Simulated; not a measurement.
Formation energy of CsCl-type EuAs

The computed numbers are results of PBEsol, scalar-relativistic (collinear spin) in a plane-wave PAW code at 420 eV, 10×10×10 k-mesh, Gaussian smearing of 0.05 eV; PAW files: the program's generated set soft_2.

This is a trial structure; measured cells of the compound in the Crystallography Open Database are in space group P-62m.

Symmetry: Pm-3m, No. 221, cubic system. Conventional cell: a = 3.612 Å, b = 3.612 Å, c = 3.612 Å, α = 90.00°, β = 90.00°, γ = 90.00°. Eu (site symmetry m-3m) has 8 As at 3.13 Å as nearest neighbours. Around As (site symmetry m-3m) lie 8 Eu at 3.13 Å. (Shells end 15 % past the nearest neighbour.)

The elements were computed in their standard states with the same datasets, cutoff and functional. The compound's run is ferromagnetic, with site spin moments Eu 6.60; As -0.18 μB. Total energies depend on the potentials used, so only differences within one code and one set of settings carry meaning.

Energy of the relaxed cell (2 atoms, smearing extrapolated to zero): -13479.532 eV. Elements, in eV/atom: Eu -8664.407, As -4813.023.

Task: What is the formation energy?

Result: [-13479.532 − (1 × -8664.407 + 1 × -4813.023)] / 2 = -1.05 eV/atom, or -101 kJ per mole of atoms.

The value is for 0 K, without zero-point energy. A negative value shows stability against the elements alone, not against other compounds or structures.

Without a U the 4f levels of Eu lie too near the Fermi level, so their share of the states there, and what hangs on it, is overstated. These numbers lack spin–orbit coupling. The run wasn't fully tested for a lower electronic state. Site moments are of spin, integrated over atomic spheres. For an f⁶ shell, the formal count of Eu here, Hund's rules give L = S = 3 and J = 0, a non-magnetic ion. Spin-polarised DFT, with or without U, favours a large spin moment instead, a known failure, so moments and magnetic energies here aren't predictions. No antiparallel order was tried.

Timing: the run behind this (2 atoms in its input, 2 SCF iterations) took 13 s of wall time on 4 threads (processor not recorded). Launch command: `dft run input.yaml --threads 4 --pin off --max-ram 4096MiB --backend cpu --events-out ev --progress --plain --runs-dir out`. The program was a development build.
